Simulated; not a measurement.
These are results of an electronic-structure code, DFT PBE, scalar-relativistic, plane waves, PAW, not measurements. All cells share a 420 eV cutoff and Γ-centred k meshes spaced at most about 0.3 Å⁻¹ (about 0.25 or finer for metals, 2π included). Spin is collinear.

All energies are static (0 K, no zero-point motion).

Compare these two cells of KVF3, each relaxed at this level.

1. (parallel moments up to 2.1 μB)

```
CELL_PARAMETERS angstrom
3.71506 0.00000 0.00000
-1.85753 3.21734 0.00000
0.00000 0.00000 13.98382
ATOMIC_POSITIONS crystal
K 0.00000 0.00000 0.50000
K 0.00000 0.00000 0.00000
V 0.66667 0.33333 0.75000
V 0.33333 0.66667 0.25000
F 0.66667 0.33333 0.60772
F 0.00000 0.00000 0.75000
F 0.66667 0.33333 0.89228
F 0.00000 0.00000 0.25000
F 0.33333 0.66667 0.39228
F 0.33333 0.66667 0.10772
```

2. (parallel moments up to 2.2 μB)

```
CELL_PARAMETERS angstrom
4.18161 0.00000 0.00000
0.00000 4.18161 0.00000
0.00000 0.00000 4.18161
ATOMIC_POSITIONS crystal
K 0.00000 0.00000 0.00000
V 0.50000 0.50000 0.50000
F 0.00000 0.50000 0.50000
F 0.50000 0.00000 0.50000
F 0.50000 0.50000 0.00000
```

Question: Which form is favoured at zero pressure, and by what margin per atom?

Answer: Cell 2 is lower, by 191 meV/atom. Cell 1 has space group P6_3/mmc (No. 194), 16.7 Å³/atom and no gap on its mesh; cell 2 has the cubic perovskite type, space group Pm-3m (No. 221), 14.6 Å³/atom and a gap of 0.80 eV. Counting F atoms around K and V (those within 1.25 times the shortest such distance or 1.15 times the sum of covalent radii, 1.27 where that leaves under three), cell 1 has K 6, V 5 and cell 2 has K 12, V 6. The denser one is the lower, and pressure would at first widen the difference. Origin: cell 1, invented; cell 2, reached from a cell as deposited in COD, among other starts. The lowest form computed is the arrangement of cell 2 with opposed moments near 2.2 μB (P4/mbm), 8 meV/atom below it.

Kohn–Sham gaps at this level usually fall short of measured ones. In such compounds of V a zero gap at this level may well be an artefact, since no Hubbard U is applied. Another magnetic order may lie lower. Cells relaxed within their symmetry can be saddle points. Some types were kept out of the candidates beforehand, so the set may lack a known form.
